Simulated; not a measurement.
Band table of YS

```
Y S
1.0
     0.00000    2.61682    2.61682
     2.61682    0.00000    2.61682
     2.61682    2.61682    0.00000
Y S
1 1
Direct
  0.50000 0.50000 0.50000
  0.00000 0.00000 0.00000
```

The base volume is that of a database entry, with shape and atoms relaxed on PAW files at held volume, so it needn't be at zero pressure; the structure needn't be the stable phase, at rest or compressed.

Computed with an electronic-structure code; functional PBE, scalar-relativistic. Settings: a Γ-centred 11×11×11 k mesh, Fermi–Dirac smearing of 0.05 eV, no spin polarisation. Methods: LAPW: all electrons, basis error target 1 meV/atom.

This run: volume at 0.85 of the series' base cell.

Path points, in fractions of the reciprocal vectors: Γ (0.000, 0.000, 0.000), X (0.500, 0.000, 0.500), U (0.625, 0.250, 0.625), K (0.375, 0.375, 0.750), L (0.500, 0.500, 0.500), W (0.500, 0.250, 0.750). The distance column jumps between branches of the path. Levels in eV from the Fermi level; bands 14 to 23, counted from the lowest band of the run. The gap is zero, the pressure 22.2 GPa.

```
# k(1/Å) point b14 b15 b16 b17 b18 b19 b20 b21 b22 b23
0.000 Γ -22.74 -22.74 -22.74 -15.51 -3.29 -3.29 -3.29 -0.25 -0.25 -0.25
0.200 - -22.80 -22.76 -22.76 -15.36 -4.14 -3.46 -3.46 -0.51 0.22 0.22
0.400 - -22.94 -22.80 -22.80 -15.01 -5.41 -3.75 -3.75 -1.11 1.06 1.35
0.600 - -23.10 -22.85 -22.85 -14.71 -6.16 -3.94 -3.94 -1.76 1.40 2.77
0.800 - -23.21 -22.90 -22.90 -14.65 -6.17 -4.01 -4.01 -2.29 1.79 3.73
1.000 - -23.28 -22.94 -22.94 -14.76 -5.72 -4.00 -4.00 -2.63 2.10 4.37
1.201 X -23.29 -22.96 -22.96 -14.83 -5.45 -3.98 -3.98 -2.75 2.22 4.26
1.271 - -23.29 -22.96 -22.96 -14.81 -5.44 -4.10 -4.02 -2.63 2.29 4.31
1.342 - -23.28 -22.99 -22.95 -14.77 -5.44 -4.37 -4.12 -2.36 2.50 4.42
1.413 - -23.27 -23.02 -22.94 -14.70 -5.44 -4.71 -4.27 -2.00 2.83 4.38
1.484 - -23.25 -23.06 -22.93 -14.61 -5.43 -5.07 -4.44 -1.60 3.26 4.17
1.554 - -23.23 -23.11 -22.92 -14.51 -5.43 -5.41 -4.64 -1.14 3.77 3.91
1.625 U -23.20 -23.16 -22.90 -14.40 -5.77 -5.39 -4.83 -0.64 3.62 3.75
2.360 K -23.20 -23.16 -22.90 -14.40 -5.77 -5.39 -4.83 -0.64 3.62 3.75
2.572 - -23.28 -23.10 -22.85 -14.12 -6.57 -5.28 -5.25 1.14 2.62 2.80
2.785 - -23.31 -22.99 -22.80 -14.09 -6.78 -5.42 -4.98 1.65 1.82 2.78
2.997 - -23.21 -22.89 -22.76 -14.41 -6.30 -5.18 -4.55 0.82 0.95 2.11
3.209 - -23.02 -22.81 -22.75 -14.90 -5.26 -4.58 -4.01 0.22 0.30 1.21
3.421 - -22.83 -22.76 -22.74 -15.34 -4.00 -3.77 -3.50 -0.14 -0.11 0.21
3.634 Γ -22.74 -22.74 -22.74 -15.51 -3.29 -3.29 -3.29 -0.25 -0.25 -0.25
3.807 - -22.80 -22.75 -22.75 -15.39 -3.74 -3.57 -3.57 -0.12 -0.08 -0.08
3.980 - -22.96 -22.76 -22.76 -15.07 -4.72 -4.15 -4.15 0.12 0.37 0.37
4.153 - -23.16 -22.77 -22.77 -14.63 -5.78 -4.74 -4.74 0.45 1.05 1.05
4.327 - -23.35 -22.78 -22.78 -14.15 -6.69 -5.20 -5.20 0.99 1.94 1.94
4.500 - -23.49 -22.79 -22.79 -13.78 -7.33 -5.49 -5.49 1.75 2.89 2.89
4.673 L -23.53 -22.79 -22.79 -13.63 -7.56 -5.59 -5.59 2.41 3.42 3.42
4.815 - -23.52 -22.82 -22.80 -13.69 -7.46 -5.56 -5.55 2.14 3.12 3.48
4.956 - -23.46 -22.88 -22.82 -13.83 -7.19 -5.49 -5.45 1.73 2.48 3.66
5.098 - -23.39 -22.96 -22.86 -14.01 -6.79 -5.39 -5.31 1.39 1.84 3.93
5.239 - -23.29 -23.05 -22.91 -14.20 -6.33 -5.31 -5.20 1.18 1.36 4.18
5.381 - -23.19 -23.11 -22.98 -14.32 -5.92 -5.25 -5.19 1.07 1.10 3.72
5.522 W -23.13 -23.13 -23.03 -14.37 -5.71 -5.23 -5.23 1.04 1.04 3.47
5.622 - -23.17 -23.08 -23.02 -14.40 -5.62 -5.32 -5.10 0.18 1.92 3.40
5.722 - -23.21 -23.04 -23.01 -14.49 -5.38 -5.34 -4.92 -0.63 2.78 3.22
5.822 - -23.25 -23.01 -22.99 -14.61 -5.42 -4.93 -4.68 -1.37 2.97 3.56
5.922 - -23.27 -22.98 -22.98 -14.72 -5.44 -4.49 -4.41 -2.01 2.66 4.17
6.022 - -23.29 -22.96 -22.96 -14.80 -5.44 -4.13 -4.12 -2.52 2.36 4.35
6.122 X -23.29 -22.96 -22.96 -14.83 -5.45 -3.98 -3.98 -2.75 2.22 4.26
```

Run time: the run behind this (2 atoms in its input) needed 15 s (wall time) on one thread of Arm Neoverse V1, with a peak memory of 0.32 GiB. The command was `dft run input.yaml --threads 1 --pin off --max-ram 2048MiB --backend cpu --events-out ev --progress --plain --runs-dir out`. The host was shared with other jobs. The program was a development build.
